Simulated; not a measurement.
## In started on a Ga site in zincblende GaP, 128 atoms, charge 0

All numbers come from an electronic-structure code (PAW, plane waves, no spin–orbit coupling) at the single k point (¼, ¼, ¼) without its symmetry partners. The atoms were relaxed with PBEsol in a fixed cell; other functionals are single points on those atoms unless said otherwise. The valence top and gap of the host come from its small cell on a dense mesh, with the band extrema sought between the mesh points, lined up by the mean potential, PBEsol gap 1.45 eV, HSE06 gap 2.24 eV.

Relaxed structure:

```cif
data_structure
_symmetry_space_group_name_H-M 'P 1'
_symmetry_Int_Tables_number 1
_cell_length_a 15.3824
_cell_length_b 15.3824
_cell_length_c 15.3824
_cell_angle_alpha 60.000
_cell_angle_beta 60.000
_cell_angle_gamma 60.000
_cell_volume 2573.68
loop_
_atom_site_label
_atom_site_type_symbol
_atom_site_fract_x
_atom_site_fract_y
_atom_site_fract_z
_atom_site_occupancy
Ga1 Ga 0.00013 0.99985 0.00014 1
Ga2 Ga 0.49998 0.99994 0.00030 1
Ga3 Ga 0.00016 0.49973 0.00030 1
Ga4 Ga 0.00017 0.99997 0.50003 1
Ga5 Ga 0.25010 0.24982 0.25013 1
Ga6 Ga 0.50004 0.49977 0.00027 1
Ga7 Ga 0.50003 0.99994 0.50006 1
Ga8 Ga 0.75018 0.24980 0.25010 1
Ga9 Ga 0.00017 0.49978 0.50009 1
Ga10 Ga 0.25009 0.74988 0.25012 1
Ga11 Ga 0.25008 0.24978 0.75023 1
Ga12 Ga 0.75014 0.74986 0.25010 1
Ga13 Ga 0.75015 0.24978 0.75018 1
Ga14 Ga 0.25010 0.74984 0.75018 1
Ga15 Ga 0.75012 0.74986 0.75012 1
Ga16 Ga 0.00016 0.99985 0.25014 1
Ga17 Ga 0.25009 0.24983 0.00014 1
Ga18 Ga 0.50013 0.99991 0.25010 1
Ga19 Ga 0.75011 0.24981 0.00015 1
Ga20 Ga 0.00020 0.49983 0.25011 1
Ga21 Ga 0.25011 0.74981 0.00015 1
Ga22 Ga 0.00015 0.99985 0.75015 1
Ga23 Ga 0.25006 0.24982 0.50013 1
Ga24 Ga 0.50009 0.49980 0.24804 1
Ga25 Ga 0.75027 0.74998 0.99993 1
Ga26 Ga 0.50001 0.99968 0.75027 1
Ga27 Ga 0.75225 0.24761 0.50016 1
Ga28 Ga 0.99998 0.49974 0.75026 1
Ga29 Ga 0.24791 0.75201 0.50014 1
Ga30 Ga 0.50018 0.49986 0.75246 1
Ga31 Ga 0.75028 0.74997 0.50001 1
Ga32 Ga 0.00012 0.24983 0.00019 1
Ga33 Ga 0.25007 0.99994 0.25009 1
Ga34 Ga 0.50012 0.24983 0.00021 1
Ga35 Ga 0.75009 0.99987 0.25013 1
Ga36 Ga 0.00012 0.74983 0.00017 1
Ga37 Ga 0.00017 0.24981 0.50017 1
Ga38 Ga 0.25004 0.49986 0.25009 1
Ga39 Ga 0.50002 0.74995 0.00003 1
Ga40 Ga 0.25010 0.99990 0.75011 1
Ga41 Ga 0.50008 0.24769 0.50009 1
Ga42 Ga 0.75216 0.49992 0.24795 1
Ga43 Ga 0.75025 0.99968 0.75030 1
Ga44 Ga 0.99997 0.74997 0.50006 1
Ga45 Ga 0.24782 0.49994 0.75226 1
Ga46 Ga 0.50014 0.75214 0.50018 1
Ga47 Ga 0.75028 0.49974 0.75031 1
Ga48 Ga 0.25009 0.99984 0.00020 1
Ga49 Ga 0.75008 0.99985 0.00019 1
Ga50 Ga 0.00016 0.24981 0.25009 1
Ga51 Ga 0.25007 0.49985 0.00020 1
Ga52 Ga 0.25005 0.99993 0.50017 1
Ga53 Ga 0.50010 0.24979 0.25008 1
Ga54 Ga 0.75021 0.49974 0.00000 1
Ga55 Ga 0.75020 0.99971 0.50005 1
Ga56 Ga 0.00014 0.74981 0.25015 1
Ga57 Ga 0.00015 0.24984 0.75011 1
Ga58 Ga 0.24797 0.49977 0.50009 1
Ga59 Ga 0.50020 0.75192 0.24793 1
Ga60 Ga 0.50021 0.24755 0.75227 1
Ga61 Ga 0.75236 0.49986 0.50018 1
Ga62 Ga 0.99996 0.74999 0.75028 1
Ga63 Ga 0.50000 0.75001 0.75031 1
In1 In 0.50020 0.49996 0.50050 1
P1 P 0.06259 0.06233 0.06266 1
P2 P 0.56261 0.06236 0.06266 1
P3 P 0.06261 0.56235 0.06264 1
P4 P 0.06260 0.06234 0.56265 1
P5 P 0.31258 0.31233 0.31261 1
P6 P 0.56274 0.56246 0.06137 1
P7 P 0.56273 0.06103 0.56278 1
P8 P 0.81261 0.31236 0.31260 1
P9 P 0.06131 0.56249 0.56276 1
P10 P 0.31262 0.81238 0.31260 1
P11 P 0.31263 0.31235 0.81259 1
P12 P 0.56642 0.56620 0.56651 1
P13 P 0.81264 0.81235 0.31256 1
P14 P 0.81265 0.31227 0.81264 1
P15 P 0.31254 0.81240 0.81265 1
P16 P 0.81261 0.81235 0.81259 1
P17 P 0.06264 0.06237 0.31259 1
P18 P 0.31259 0.31233 0.06261 1
P19 P 0.56258 0.06234 0.31261 1
P20 P 0.81263 0.31227 0.06264 1
P21 P 0.06258 0.56231 0.31265 1
P22 P 0.31255 0.81237 0.06263 1
P23 P 0.06260 0.06235 0.81264 1
P24 P 0.31256 0.31226 0.56269 1
P25 P 0.56607 0.56582 0.30197 1
P26 P 0.81263 0.81236 0.06260 1
P27 P 0.56275 0.06097 0.81371 1
P28 P 0.81262 0.31228 0.56263 1
P29 P 0.06124 0.56249 0.81373 1
P30 P 0.31256 0.81238 0.56263 1
P31 P 0.56282 0.56253 0.81369 1
P32 P 0.81260 0.81235 0.56263 1
P33 P 0.06263 0.31230 0.06263 1
P34 P 0.31260 0.06232 0.31264 1
P35 P 0.56260 0.31233 0.06264 1
P36 P 0.81266 0.06231 0.31257 1
P37 P 0.06260 0.81235 0.06264 1
P38 P 0.06262 0.31232 0.56261 1
P39 P 0.31257 0.56234 0.31257 1
P40 P 0.56277 0.81335 0.06134 1
P41 P 0.31256 0.06232 0.81269 1
P42 P 0.56612 0.30153 0.56617 1
P43 P 0.81265 0.56231 0.31259 1
P44 P 0.81266 0.06230 0.81269 1
P45 P 0.06129 0.81340 0.56278 1
P46 P 0.31258 0.56230 0.81265 1
P47 P 0.56281 0.81336 0.56284 1
P48 P 0.81262 0.56235 0.81265 1
P49 P 0.31256 0.06238 0.06264 1
P50 P 0.81264 0.06231 0.06263 1
P51 P 0.06261 0.31230 0.31264 1
P52 P 0.31258 0.56231 0.06265 1
P53 P 0.31257 0.06237 0.56262 1
P54 P 0.56263 0.31227 0.31256 1
P55 P 0.81356 0.56250 0.06136 1
P56 P 0.81359 0.06102 0.56283 1
P57 P 0.06260 0.81237 0.31259 1
P58 P 0.06258 0.31229 0.81271 1
P59 P 0.30178 0.56587 0.56615 1
P60 P 0.56259 0.81239 0.31259 1
P61 P 0.56260 0.31228 0.81268 1
P62 P 0.81360 0.56250 0.56282 1
P63 P 0.06261 0.81235 0.81267 1
P64 P 0.56264 0.81232 0.81265 1
```

Chemical potentials μ are those of reference phases of the elements at zero temperature by the same functional (the usual solids, diamond for C, grey Sn, and the molecules H2, N2, O2, F2, Cl2, Br2 and S8).

```csv
functional,E(defect) − E(host) − Σ nμ + q·E_VBM (eV),monopole (eV),alignment (eV),formation energy at E_F = VBM (eV),moment (μB),"wall time, shared host"
PBEsol,0.58,0.00,0.00,0.58,0 (no spin),8 s on NVIDIA GB200 (relaxation)
HSE06,0.65,0.00,0.00,0.65,0 (no spin),2.2 min on NVIDIA GB200
```

HSE06 one-electron levels near the gap (the ten most localised at most), from the host's valence top:

```csv
level (eV),spin,filling,atoms sharing it,element of the atom with most weight
-0.06,both,2.00,99.7,spread
-0.06,both,2.00,99.7,spread
2.41,both,0.00,124.2,spread
2.41,both,0.00,124.6,spread
2.41,both,0.00,124.6,spread
```

All elements are taken at their own reference at once; growth conditions shift these energies, within the limits that competing phases set.

One k point and a cell of this size can leave errors of several tenths of an eV in such numbers.
